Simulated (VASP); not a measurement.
Runs of VASP 6.6.1 on HfSiSe. The structure is tetragonal, space group P4/nmm (No. 129). The conventional cell has a = 3.663 Å, b = 3.663 Å, c = 8.056 Å, α = 90.00°, β = 90.00°, γ = 90.00°. Si (site symmetry -4m2) is surrounded by 4 Si at 2.59 Å and 4 Hf at 2.87 Å. Around Hf (site symmetry 4mm) lie 5 Se at 2.73 to 2.76 Å and 4 Si at 2.87 Å. Se (site symmetry 4mm) has 5 Hf at 2.73 to 2.76 Å as nearest neighbours. The cell was built by a generator and needn't be a form met in nature.

```csv
task,cell,cutoff (eV),smearing,gap on the mesh (eV),pressure (GPa),relaxed volume (Å³/atom),largest force (eV/Å)
relaxation of cell and atoms,relaxed,600,tetrahedron,none,0.0,(a),0.01
single point,"P4/nmm, 17.61 Å³/atom",520,fermi-dirac 0.1 eV,none,-0.1,-,0.03
relaxation of cell and atoms,relaxed,600,fermi-dirac 0.1 eV,none,-0.1,17.60,0.01
single point,"P4/nmm, 17.8 Å³/atom",520,tetrahedron,none,-0.1,-,0.02
```

Alike in all rows: level PBEsol; potentials or basis VASP PAW PBE potentials, release 64 (Si, Hf_pv, Se); no spin polarisation; k mesh 5 × 5 × 3.

Estimate the missing entries.

(a) 17.76.

Caveats: the PAW data sets were made with another functional, which shifts forces and pressure a little; tetrahedron occupations give inexact forces and stress in metals (some runs).

A k mesh can miss the band edges, and the runs leave out spin-orbit coupling on Hf, Se.

A gap of «none» marks a metal or a gap under the smearing width.

Wall times with 6 atoms in the input: PBEsol single point (2 runs), 28 to 41 s each; PBEsol cell relaxation (2 runs), 4 to 12 min each. They ran on one MPI rank of Intel Xeon Platinum 8488C (Sapphire Rapids). Launch command: `mpirun -np 1 vasp_std > vasp.out`. Each time covers all that its run computed. The hosts were shared with other jobs, which can slow a run.
